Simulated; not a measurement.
Two states of CoCl$_{2}$

```
CELL_PARAMETERS angstrom
5.86273 0.00000 0.00000
0.00000 5.86273 0.00000
0.00000 0.00000 3.85387
ATOMIC_POSITIONS crystal
Co 0.00000 0.00000 0.00000
Co 0.50000 0.50000 0.50000
Cl 0.30400 0.30400 0.00000
Cl 0.69600 0.69600 0.00000
Cl 0.80400 0.19600 0.50000
Cl 0.19600 0.80400 0.50000
```

Method: PBE, with U_eff = 4.14 eV on Co d (all-electron-ortho-atomic projectors); PAW, plane waves to 420 eV, 4×4×6 Γ-centred mesh, fermi-dirac occupations (width 0.1 eV), atoms fixed.

State A: Co1 up, Co2 down (collinear spin). State B: Co1 up, Co2 up (collinear spin).

**Question.** Which state is lower, and how do they differ?

**Answer.** State A is lower by 8.5 meV an atom at zero smearing.

```
state  free energy (meV/atom)  largest moment in a small sphere (μB)  net moment (μB/cell)  gap on mesh (eV)  pressure (GPa)  largest force (eV/Å)
    A                     0.0                                   2.68                  0.00              2.67            -2.4                  0.14
    B                     8.5                                   2.70                  6.00              2.39            -2.2                  0.15
```

Origin: a known structure type with other elements, at an estimated volume, so it need not be a known compound. Caveats: gaps of Fe, Co and Ni magnets come out low on these datasets.

Run times: of two timed runs behind this (inputs of 6 atoms), the shorter needed 46 s of wall time and the longer 60 s, on one thread (processor not recorded). The program was a development build.
